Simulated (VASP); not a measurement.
**From an unnamed-code input to VASP: MgF₂ (distorted fluorite)**

Unnamed-code input

```yaml
crystal:
  lattice:
    - [-0.0211, 2.5026, 2.6311]
    - [2.5051, 0.0608, 2.5493]
    - [2.5633, 2.4789, 0.0026]
  atoms:
    - { symbol: Mg, position: [0.0083, 0.9918, 0.0079] }
    - { symbol: F, position: [0.2601, 0.2343, 0.2592] }
    - { symbol: F, position: [0.7746, 0.7524, 0.7436] }
kpoints:
  mp_grid: { grid: [8, 8, 8] }
hamiltonian:
  xc: lda
scf:
  occupations: { method: fermi_dirac, width: 0.02 }
  n_extra_bands: 4
output:
  forces: true
  stress: true
  eigenvalues: true
```

Task: Write VASP inputs for this cell and level of theory.

Result: 

INCAR

```
LWAVE = .FALSE.
NELM = 120
ENCUT = 520
IBRION = -1
EDIFF = 1E-7
NSW = 0
ISIF = 2
LCHARG = .FALSE.
LREAL = .FALSE.
GGA = CA
ISMEAR = -1
NBANDS = 15
PREC = Accurate
LASPH = .TRUE.
SIGMA = 0.02
```

KPOINTS

```
KPOINTS created by Atomic Simulation Environment
0
Gamma
8 8 8
0 0 0
```

POSCAR

```
Mg F
 1.0000000000000000
    -0.0211000000000000    2.5026000000000002    2.6311000000000000
     2.5051000000000001    0.0608000000000000    2.5493000000000001
     2.5632999999999999    2.4788999999999999    0.0026000000000000
 Mg  F
   1   2
Cartesian
  2.5046331199999998  0.1006563300000000  2.5502544100000000
  1.2458641800000001  1.3077025800000002  1.2823240200000001
  3.7745630600000002  3.8275699200000002  3.9580767400000001
```

VASP ran with the recommended LDA PAW datasets (16 valence electrons in the cell). Other inputs would serve too.

|  | unnamed code | VASP |
| --- | --- | --- |
| gap between bands v and c on the k mesh | 5.39 eV | 5.35 eV |
| least direct gap on the k mesh | 5.90 eV | 5.87 eV |
| pressure | -11.8 GPa | -14.2 GPa |
| largest force | 0.29 eV/Å | 0.29 eV/Å |

Datasets and cutoffs are each program's own. VASP's cell holds 16 valence electrons and the unnamed code's 24. LDA means the Perdew–Zunger form with relativistic exchange in VASP and the Perdew–Wang form in the unnamed code. The unnamed code's stress includes a Pulay correction; VASP's doesn't.

Time and hardware: the LDA single point behind this (3 atoms in its input) took 1.8 min (wall time) on one MPI rank of Intel Xeon Platinum 8488C. The command was `mpirun -np 1 vasp_std`. The host was shared with other jobs, which can slow a run.
